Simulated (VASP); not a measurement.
# ZrS₂: convergence, band structure

ZrS₂, sheet, 3 atoms in the cell. PBEsol; PAW potentials S, Zr_sv (PBE set). VASP 6.6.1.

Wanted: band energies at the path's corners within 0.02 eV; smallest gap over path and mesh within 0.01 eV.

What the run is for: bands; Route: KPOINTS_OPT.

Caution: the series after EDIFF ran at its loose choice, so their scatter is partly unfinished convergence.

Band energies at the path's corners: the two highest filled and two next bands alone, counted from the valence top.

POSCAR:
```
ZrS2
1.0
    3.6913825498      0.0000000000      0.0000000000
   -1.8456912749     -3.1968310632      0.0000000000
    0.0000000000      0.0000000000    -18.8744649004
S Zr
2 1
Direct
    1.0000000000      1.0000000000      0.4238530757
    0.3333333334      0.6666666666      0.5761469243
    0.6666666667      0.3333333333      0.5000000000
```

The series start from Plane-wave cutoff (eV): 300; k-point mesh: 6 × 6 × 1; Electronic threshold (eV): 1e-6; Precision mode (PREC): Accurate; Bands in all (NBANDS): 25; Aspherical gradient terms in the spheres (LASPH): yes; Highest l that the mixer handles (LMAXMIX): 4. Each series keeps the choices made before it, and each single choice may use up half of a tolerance.

## Plane-wave cutoff (eV)

| Plane-wave cutoff (eV) | Band energies at the path's corners, largest deviation (eV) | Smallest gap over path and mesh (eV) | Time (s) |
|---|---|---|---|
| 210 | 0.012 | 1.169 | 47 |
| 260 | 0.004 | 1.169 | 60 |
| 300 | 0.002 | 1.166 | 83 |
| 340 | 0.001 | 1.165 | 80 |
| 420 | 0.000 | 1.164 | 151 |
| 520 (reference) | 0.000 | 1.164 | 178 |

Chosen: 260, the loosest value from which every tighter one stays within half of the tolerance.

## k-point mesh

| k-point mesh | Band energies at the path's corners, largest deviation (eV) | Smallest gap over path and mesh (eV) | Time (s) |
|---|---|---|---|
| 2 × 2 × 1 | 0.339 | 0.924 | 54 |
| 3 × 3 × 1 | 0.090 | 1.107 | 59 |
| 4 × 4 × 1 | 0.046 | 1.141 | 60 |
| 5 × 5 × 1 | 0.020 | 1.160 | 58 |
| 6 × 6 × 1 | 0.008 | 1.169 | 60 |
| 7 × 7 × 1 | 0.003 | 1.172 | 61 |
| 9 × 9 × 1 (reference) | 0.000 | 1.175 | 63 |

Chosen: 7 × 7 × 1.

## Electronic threshold (eV)

| Electronic threshold (eV) | Band energies at the path's corners, largest deviation (eV) | Smallest gap over path and mesh (eV) | Time (s) |
|---|---|---|---|
| 0.001 | 0.005 | 1.171 | 22 |
| 1e-5 | 0.000 | 1.172 | 31 |
| 1e-6 | 0.000 | 1.172 | 33 |
| 1e-7 (reference) | 0.000 | 1.172 | 35 |

Chosen: 0.001.

## Precision mode (PREC)

| Precision mode (PREC) | Band energies at the path's corners, largest deviation (eV) | Smallest gap over path and mesh (eV) | Time (s) |
|---|---|---|---|
| SingleN | 0.001 | 1.172 | 11 |
| Normal | 0.000 | 1.171 | 11 |
| Accurate (reference) | 0.000 | 1.171 | 22 |

Chosen: SingleN.

## Aspherical gradient terms in the spheres (LASPH)

| Aspherical gradient terms in the spheres (LASPH) | Band energies at the path's corners, largest deviation (eV) | Smallest gap over path and mesh (eV) | Time (s) |
|---|---|---|---|
| yes | 0.000 | 1.176 | 7.3 |
| no | 0.003 | 1.175 | 7.0 |

Chosen: yes; no other choice that stays within half of the tolerance saves 30 % of the time.

## Highest l that the mixer handles (LMAXMIX)

| Highest l that the mixer handles (LMAXMIX) | Band energies at the path's corners, largest deviation (eV) | Smallest gap over path and mesh (eV) | Time (s) |
|---|---|---|---|
| 4 | 0.000 | 1.176 | 7.3 |
| 2 | 0.000 | 1.176 | 7.3 |
| 6 | 0.000 | 1.176 | 7.4 |

Chosen: 4.

Also changed on the way: bands in all (NBANDS): 15.

## All choices together

| Input | Band energies at the path's corners, largest deviation (eV) | Smallest gap over path and mesh (eV) | Time (s) |
|---|---|---|---|
| the program's defaults (naive) | 0.048 | 1.107 | 22 |
| chosen settings | 0.007 | 1.176 | 7.3 |
| reference settings throughout | 0.000 | 1.171 | 700 |

The tolerance is met.

## The input

INCAR:
```
SYSTEM = ZrS2
ALGO = Normal ; DIPOL = 0.5 0.5 0.500
EDIFF = 0.001 ; EFERMI = MIDGAP
ENCUT = 260 ; GGA = PS
GGA_COMPAT = .FALSE. ; IDIPOL = 3
ISMEAR = 0 ; LASPH = .TRUE.
LCHARG = .FALSE. ; LDIPOL = .TRUE.
LMAXMIX = 4 ; LREAL = .FALSE.
LWAVE = .FALSE. ; NBANDS = 15
NELM = 120 ; NELMDL = -8
PREC = SingleN ; SIGMA = 0.03
```

KPOINTS:
```
Automatic mesh
0
Gamma
  7 7 1
  0 0 0
```

KPOINTS_OPT:
```
path GMKGALHA,LM,KH
5
line-mode
reciprocal
 0.0000000000  0.0000000000  0.0000000000  G
 0.5000000000  0.0000000000  0.0000000000  M

 0.5000000000  0.0000000000  0.0000000000  M
 0.3333333333  0.3333333333  0.0000000000  K

 0.3333333333  0.3333333333  0.0000000000  K
 0.0000000000  0.0000000000  0.0000000000  G

 0.0000000000  0.0000000000  0.0000000000  G
 0.0000000000  0.0000000000  0.5000000000  A

 0.0000000000  0.0000000000  0.5000000000  A
 0.5000000000  0.0000000000  0.5000000000  L

 0.5000000000  0.0000000000  0.5000000000  L
 0.3333333333  0.3333333333  0.5000000000  H

 0.3333333333  0.3333333333  0.5000000000  H
 0.0000000000  0.0000000000  0.5000000000  A

 0.5000000000  0.0000000000  0.5000000000  L
 0.5000000000  0.0000000000  0.0000000000  M

 0.3333333333  0.3333333333  0.0000000000  K
 0.3333333333  0.3333333333  0.5000000000  H
```

Commands:
```
cat potpaw_PBE.64/S/POTCAR potpaw_PBE.64/Zr_sv/POTCAR > POTCAR
mpirun -np 1 vasp_std > vasp.out
```

Limits: PBEsol gaps are mostly well below measured ones; the sheet's bonds weren't relaxed; path segments along the third axis mean nothing for it; 5 points a segment give these numbers, but are too few to draw the bands.

The chosen input took VASP 6.6.1 7.3 s on 1 core (Intel Xeon 6975P-C (Granite Rapids)), a shared host.

## An input that fails: cutoff far too low

It runs to its end, but against the unchanged starting input it is off by 1.093 eV in the band energies at the path's corners, 0.262 eV in the smallest gap over path and mesh.

Changes against the starting input:
```
- NELM = 120
- ENCUT = 300
+ NELM = 68
+ ENCUT = 90
```
